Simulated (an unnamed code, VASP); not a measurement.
## V2O5 in VASP and in the unnamed code

POSCAR

```
V2O5
1.0
    3.5710000000      0.0000000000      0.0000000000
    0.0000000000     11.5440000000      0.0000000000
    0.0000000000      0.0000000000      4.3830000000
V O
4 10
Direct
    0.0000000000      0.3516086059      0.8877088431
    0.0000000000      0.6483913941      0.8877088431
    0.5000000000      0.8516086059      0.1122911569
    0.5000000000      0.1483913941      0.1122911569
    0.0000000000      0.1810712686      0.0056871574
    0.0000000000      0.8189287314      0.0056871574
    0.5000000000      0.6810712686      0.9943128426
    0.5000000000      0.3189287314      0.9943128426
    0.0000000000      0.3550685507      0.5264217337
    0.0000000000      0.6449314493      0.5264217337
    0.5000000000      0.8550685507      0.4735782663
    0.5000000000      0.1449314493      0.4735782663
    0.0000000000      0.5000000000      0.9981724304
    0.5000000000      0.0000000000      0.0018275696
```

INCAR.step1

```
SYSTEM = V2O5
PREC = Accurate
ENCUT = 520
ISMEAR = -1
SIGMA = 0.02
LREAL = .FALSE.
LASPH = .TRUE.
NELM = 100
NBANDS = 69
GGA = PE
ALGO = Normal
EDIFF = 1E-4
LWAVE = .TRUE.
LCHARG = .FALSE.
```

INCAR.step2

```
SYSTEM = V2O5
PREC = Accurate
ENCUT = 520
EDIFF = 1E-8
ISMEAR = -1
SIGMA = 0.02
LREAL = .FALSE.
LASPH = .TRUE.
NELM = 100
ALGO = Normal
ISIF = 2
LWAVE = .FALSE.
LCHARG = .FALSE.
METAGGA = R2SCAN
LMIXTAU = .TRUE.
LEFG = .TRUE.
NBANDS = 69
ISTART = 1
```

The input KPOINTS:

```
regular mesh
0
G
  6 2 5
  0 0 0
```

Input for the unnamed code:

```yaml
crystal:
  lattice:
    - [3.571, 0.0, 0.0]
    - [0.0, 11.544, 0.0]
    - [0.0, 0.0, 4.383]
  atoms:
    - { symbol: V, position: [0.0, 0.3516086059, 0.8877088431] }
    - { symbol: V, position: [0.0, 0.6483913941, 0.8877088431] }
    - { symbol: V, position: [0.5, 0.8516086059, 0.1122911569] }
    - { symbol: V, position: [0.5, 0.1483913941, 0.1122911569] }
    - { symbol: O, position: [0.0, 0.1810712686, 0.0056871574] }
    - { symbol: O, position: [0.0, 0.8189287314, 0.0056871574] }
    - { symbol: O, position: [0.5, 0.6810712686, 0.9943128426] }
    - { symbol: O, position: [0.5, 0.3189287314, 0.9943128426] }
    - { symbol: O, position: [0.0, 0.3550685507, 0.5264217337] }
    - { symbol: O, position: [0.0, 0.6449314493, 0.5264217337] }
    - { symbol: O, position: [0.5, 0.8550685507, 0.4735782663] }
    - { symbol: O, position: [0.5, 0.1449314493, 0.4735782663] }
    - { symbol: O, position: [0.0, 0.5, 0.9981724304] }
    - { symbol: O, position: [0.5, 0.0, 0.0018275696] }
kpoints:
  mp_grid: { grid: [6, 2, 5] }
scf:
  occupations: { method: fermi_dirac, width: 0.02 }
hamiltonian:
  xc: r2scan
  pseudopotentials: { kind: paw }
output:
  forces: true
  stress: true
  populations: true
  efg:
    quadrupole_moments_barn: { V: -0.052, O: -0.02558 }
    contact_densities: true
```

Alike in both runs: task electric field gradients; functional r2SCAN; k mesh 6 × 2 × 5; occupations fermi-dirac, width 0.02 eV; no spin polarisation.

|  | VASP | unnamed code |
| --- | --- | --- |
| version | VASP 6.6.1 | unnamed code |
| potentials or method | VASP PAW PBE potentials, release 64 (V_sv, O) | plane-wave PAW, scalar-relativistic |
| plane-wave cutoff (eV) | 520 | 500 |
| valence electrons in the cell | 112 | 112 |

VASP gave:

```
gap on the k mesh at the Fermi level (eV)                      : 2.18
pressure (GPa)                                                 : -1.5
largest component of the traceless stress (GPa)                : 1.68
rms of the force components (eV/Å)                             : 0.130
Vzz of the field gradient on the site that differs most (V/Å²) : -11.3
```

**Question.** Estimate the unnamed code's values.

**Answer.** gap on the k mesh at the Fermi level (eV): 2.18; pressure (GPa): -3.2; largest component of the traceless stress (GPa): 0.65; rms of the force components (eV/Å): 0.224; Vzz of the field gradient on the site that differs most (V/Å²): -8.3.

Atom by atom the forces differ by 0.331 eV/Å (rms over components). One of these differences is far larger than is usual between the two programs; its cause wasn't traced.

Caveats: the PAW data sets were made with another functional, which shifts forces and pressure a little (VASP); an odd mesh through Γ misses points on the zone boundary, where band edges often lie. r2SCAN opens gaps a little over a GGA but as a rule still falls short of measured ones.

Cost of the runs:

|  | VASP | unnamed code |
| --- | --- | --- |
| wall time | not given | 64 s |
| run on | 1 core | 1 thread |
| processor | Intel Xeon Platinum 8259CL (Skylake/Cascade Lake) | Arm Neoverse V1 |
| launch command | `mpirun -np 1 vasp_std > vasp.out` | `dft run input.yaml --threads 1 --pin off --max-ram 2560MiB --backend cpu --events-out ev --progress --plain --runs-dir out` |

Each time is that of a single run on a shared host, so it is rough. A run may also have computed things that aren't shown. The unnamed code was a development build. These times show the scale of the cost.
